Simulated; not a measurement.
The elements of this relaxed trial crystal are hidden behind letters.

```
lattice vectors (Å)
   6.1249    0.0000    0.0000
   0.0000    6.1249    0.0000
   0.0000    0.0000    6.1249
fractional positions
X 0.5000 0.0000 0.0000
X 0.0000 0.5000 0.0000
X 0.0000 0.0000 0.5000
X 0.0000 0.0000 0.0000
Z 0.0000 0.5000 0.5000
Z 0.5000 0.0000 0.5000
Z 0.5000 0.5000 0.0000
```

Theory: DFT PBE, scalar-relativistic, plane waves, PAW. The final run on the 7-atom cell used 420 eV, a Γ-centred 6×6×6 mesh, 0.10 eV smearing and no spin polarisation.

- Space group: Pm-3m (No. 221)
- Conventional cell: a = 6.125 Å
- Volume per atom: 32.83 Å³
- Density: 7.75 g/cm³
- Formation energy: −0.02 eV/atom
- Gap on the 6×6×6 mesh of the 7-atom cell: 0 eV (the bands meet within 0.015 eV)

Energies are uncorrected and count from the elements' standard states at the same level.

Question: X is a p-block element of period 6 and Z is a p-block element of period 4. Which elements are they?

Answer: X = Bi, Z = Se, so the formula is Bi4Se3. Density times volume gives a mean mass of 7.75 × 32.83/1.6605 = 153.2 u per atom, and this set has 153.3 u. Bi on a site of symmetry 4/mmm has 2 Bi at 3.06 Å and 4 Se at 3.06 Å; around Bi on a site of symmetry m-3m lie 6 Bi at 3.06 Å; around Se lie 4 Bi at 3.06 Å. Other sets within the hints have nearly the same mass, so mass alone doesn't settle it; this one was computed.

These runs have no spin–orbit coupling, which can matter for Bi. The zero gap may come from the functional, which often closes small gaps, or the cell may be a true semimetal. A structure relaxed within its symmetry needn't be a true minimum.

Wall-clock times with 7 atoms in the input, where recorded: PBE single point, 8.5 s; PBE cell relaxation (2 runs), 41 to 84 s each. They ran on one thread of Arm Neoverse V2. Launch command: `dft run input.yaml --threads 1 --pin off --max-ram 2560MiB --backend cpu --events-out ev --progress --plain --runs-dir out`. The times give a sense of scale, and aren't a controlled comparison. The hosts were shared, so the times are rough. The program was a development build.
